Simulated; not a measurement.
## Two states of EuCoGeH

```
CELL_PARAMETERS angstrom
8.17654 0.00000 0.00000
-2.04413 3.54055 0.00000
0.00000 0.00000 4.81159
ATOMIC_POSITIONS crystal
Eu 0.00000 0.00000 0.00000
Eu 0.50000 0.00000 0.00000
H 0.33335 0.33330 0.90560
H 0.83335 0.33330 0.90560
Ge 0.16665 0.66670 0.44020
Ge 0.66665 0.66670 0.44020
Co 0.33335 0.33330 0.55850
Co 0.83335 0.33330 0.55850
```

Method: PBE; PAW, plane waves to 420 eV, 3×6×4 Γ-centred mesh, fermi-dirac occupations (width 0.1 eV), atoms fixed.

State A: Eu1 down, Eu2 up (collinear spin). State B: Eu1 up, Eu2 up (collinear spin).

Problem. Compare the two self-consistent states.

Solution. They are level within 1 meV an atom.

```
state  free energy (meV/atom)  largest moment in a small sphere (μB)  net moment (μB/cell)  gap on mesh (eV)  pressure (GPa)  largest force (eV/Å)
    A                     0.0                                   6.43                  0.00             metal            -6.1                  0.92
    B                     0.8                                   6.43                 13.74             metal            -6.1                  0.93
```

Origin: a known structure type with other elements, at an estimated volume, so it need not be a known compound. Caveats: the k mesh is coarse if the cell is a metal; f shells without a U or exact exchange are poorly placed.

Time and hardware: of two timed runs behind this (inputs of 8 atoms), the shorter took 2.8 min of wall time and the longer 3.2 min, on 2 threads (processor not recorded). Launch command: `dft run input.yaml --threads 2 --pin off --max-ram 5120MiB --backend cpu --events-out ev --progress --plain --runs-dir out`. The program was a development build.
